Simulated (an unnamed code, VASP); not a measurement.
**One calculation of SiS2, two programs**

```xyz
3
Lattice="3.3010 0.0000 0.0000 -1.6505 2.8587 0.0000 0.0000 0.0000 7.0122" Properties=species:S:1:pos:R:3 pbc="T T T"
Si    0.0000    0.0000    0.0000
S     0.0000    1.9058    1.3236
S     1.6505    0.9529    5.6886
```

Alike in both runs: task electric field gradients; functional PBE; k mesh 15 × 15 × 8; occupations fermi-dirac, width 0.03 eV; no spin polarisation.

|  | VASP | unnamed code |
| --- | --- | --- |
| version | VASP 6.6.1 | unnamed code |
| potentials or method | VASP PAW PBE potentials, release 64 (Si, S), cutoff 520 eV | all-electron PAW with datasets made for the crystal, scalar-relativistic |

The unnamed code gave:

```
gap on the k mesh at the Fermi level (eV)                      : 1.42
pressure (GPa)                                                 : 0.0
rms of the force components (eV/Å)                             : 0.003
Vzz of the field gradient on the site that differs most (V/Å²) : -62.9
```

Problem. Which values does VASP return?

Solution. gap on the k mesh at the Fermi level (eV): 1.41; pressure (GPa): -0.2; rms of the force components (eV/Å): 0.009; Vzz of the field gradient on the site that differs most (V/Å²): -61.0.

Atom by atom the forces differ by 0.012 eV/Å (rms over components). The unnamed code ran all-electron here, so the differences hold the error of VASP's frozen core and of both bases.

Caveats: an odd mesh through Γ misses points on the zone boundary, where band edges often lie; this functional lacks dispersion, which binds the layers, so the pressure and a relaxed spacing across them are unreliable.
